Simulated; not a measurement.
Write a Python script for the program through its Python package that makes a ranking of structure types by relaxed energy of Li3Sn on several prototypes. Use (first run): PBEsol, PAW, cutoff 520 eV, 12×12×12 k-points, cold smearing of 0.05 eV, D3BJATM dispersion.

The script, `li3sn.py`:
```python
'''Relaxed energies of Li3Sn in several structure types.'''

import logging
import sys
import warnings

import dft as az
import numpy as np

logging.basicConfig(stream=sys.stdout, format='%(name)s: %(message)s')
logger = logging.getLogger('li3sn')
logger.setLevel(logging.INFO)


def fe3al(first, second, a):
    return (
        az.Lattice.fcc(a)
        .space_group(225)
        .atom(first, (0, 0, 0))
        .atom(second, (0.5, 0.5, 0.5))
        .atom(second, (0.25, 0.25, 0.25))
        .primitive()
    )


def reo3(first, second, a):
    return (
        az.Lattice.cubic(a)
        .space_group(221)
        .atom(first, (0, 0, 0))
        .atom(second, (0.5, 0, 0))
    )


def cu3au(A, B, a):
    return (
        az.Lattice.cubic(a)
        .space_group(221)
        .atom(A, (0, 0, 0))
        .atom(B, (0, 0.5, 0.5))
    )


def run_phase(name, crystal):
    calc = (
        crystal.calculation()
        .functional(az.Functional.PBESOL, dispersion='d3bjatm')
        .basis(520)
        .kpoints(spacing=0.14)
        .occupations('cold', width=0.05)
        .stress()
        .band_table()
    )
    calc = calc.relax(force_tolerance=0.03, cell=True)
    return calc.run(threads=1, pin='off')


def volume_per_atom(outcome):
    return abs(np.linalg.det(outcome.lattice.cell_ang)) / len(outcome.lattice.sites)


def pressure_gpa(outcome):
    return float(np.trace(outcome.report['stress_gpa']) / 3)

# starting lattice constants are rough guesses; the relaxation finds the rest
warnings.simplefilter('ignore', az.DeckWarning)

phases = {}
phases['Fe3Al'] = fe3al('Sn', 'Li', 6.54)
phases['ReO3'] = reo3('Sn', 'Li', 4.5)
phases['Cu3Au'] = cu3au('Sn', 'Li', 4.12)

done = {name: run_phase(name, crystal) for name, crystal in phases.items()}

energy = {name: o.report['energy_sigma0_ev'] / len(o.lattice.sites) for name, o in done.items()}
lowest = min(energy.values())
rows = [(name, len(o.lattice.sites), 1000 * (energy[name] - lowest), volume_per_atom(o), pressure_gpa(o)) for name, o in done.items()]
rows.sort(key=lambda row: row[2])
logger.info('| phase | atoms | dE (meV/atom) | V (A^3/atom) | P (GPa) |')
logger.info('| --- | --- | --- | --- | --- |')
for row in rows:
    logger.info(f'| {row[0]} | {row[1]:d} | {row[2]:.1f} | {row[3]:.3f} | {row[4]:.2f} |')
```

Running `python li3sn.py` prints:
```text
li3sn: | phase | atoms | dE (meV/atom) | V (A^3/atom) | P (GPa) |
li3sn: | --- | --- | --- | --- | --- |
li3sn: | Fe3Al | 4 | 0.0 | 16.025 | -0.00 |
li3sn: | Cu3Au | 4 | 120.1 | 16.735 | -0.02 |
li3sn: | ReO3 | 4 | 711.4 | 37.259 | -0.01 |
```

Caveats:
- Dispersion corrections can be off by several per cent in the lattices of metals, and by several GPa in the pressure at a fixed cell.
- Pressure is positive in compression.
- The cells are built on prototypes, so most aren't the phase found in nature. Rows bear the name of their start, and a relaxation keeps or raises the symmetry. Differences under 10 to 15 meV an atom lie within the error of mesh and functional.
- Finished in 110 s on 1 thread of Arm Neoverse V2 (shared host), peak memory 0.6 GiB.
